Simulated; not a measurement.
WCl4F2 (I4/mmm) at 5 levels of theory

One geometry, relaxed with PBE; plane waves with PAW potentials, scalar-relativistic unless the row names spin-orbit coupling. No spin polarisation but for the spin–orbit row. +U rows take U_eff W 6.20 eV on the d shells. Gaps are the least over mesh and band path; pressure is positive in compression, and isn't given for hybrids.

```cif
data_structure
_symmetry_space_group_name_H-M 'I4/mmm'
_symmetry_Int_Tables_number 139
_cell_length_a 7.4196
_cell_length_b 7.4196
_cell_length_c 8.2402
_cell_angle_alpha 90.000
_cell_angle_beta 90.000
_cell_angle_gamma 90.000
_cell_volume 453.62
loop_
_atom_site_label
_atom_site_type_symbol
_atom_site_symmetry_multiplicity
_atom_site_Wyckoff_symbol
_atom_site_fract_x
_atom_site_fract_y
_atom_site_fract_z
_atom_site_occupancy
W1 W 2 a 0.00000 0.00000 0.00000 1
Cl1 Cl 8 h 0.71905 0.28095 0.50000 1
F1 F 4 e 0.00000 0.00000 0.77340 1
```

```json
{"level": "PBE", "cutoff (eV)": "420", "k mesh": "6×6×6", "gap (eV)": "1.70", "pressure (GPa)": "0.0"}
```

Problem. What comes out on the same cell with PBEsol, HSE06, PBE with spin-orbit coupling, PBE+U?

Solution.
| level | cutoff (eV) | k mesh | gap (eV) | pressure (GPa) |
| --- | --- | --- | --- | --- |
| PBEsol | 420 | 6×6×6 | 1.68 | -1.3 |
| HSE06 | 420 | 4×4×4 | 2.66 | - |
| PBE with spin-orbit coupling | 420 | 6×6×6 | 1.67 | 0.0 |
| PBE+U | 420 | 6×6×6 | 1.73 | 0.4 |

Spin-orbit coupling matters for the bands of heavy elements and enters only rows that name it. The cell holds layers, chains or molecules and no dispersion correction was added, so their binding is poorly described.

The cell was found from a proposed guess, not taken from experiment.

Wall time of the runs with 7 atoms in the input, where recorded: PBE cell relaxation (2 runs), 6 to 8.5 s each; PBE single point, 53 s; PBEsol single point, 54 s; PBE+U single point, 57 s; PBE single point with spin-orbit coupling, 1.7 min; HSE06 single point, 21 min. They ran on one thread of AMD EPYC 9R45 (Zen 5). This isn't a like-for-like benchmark. The hosts were shared with other jobs. The program was a development build.
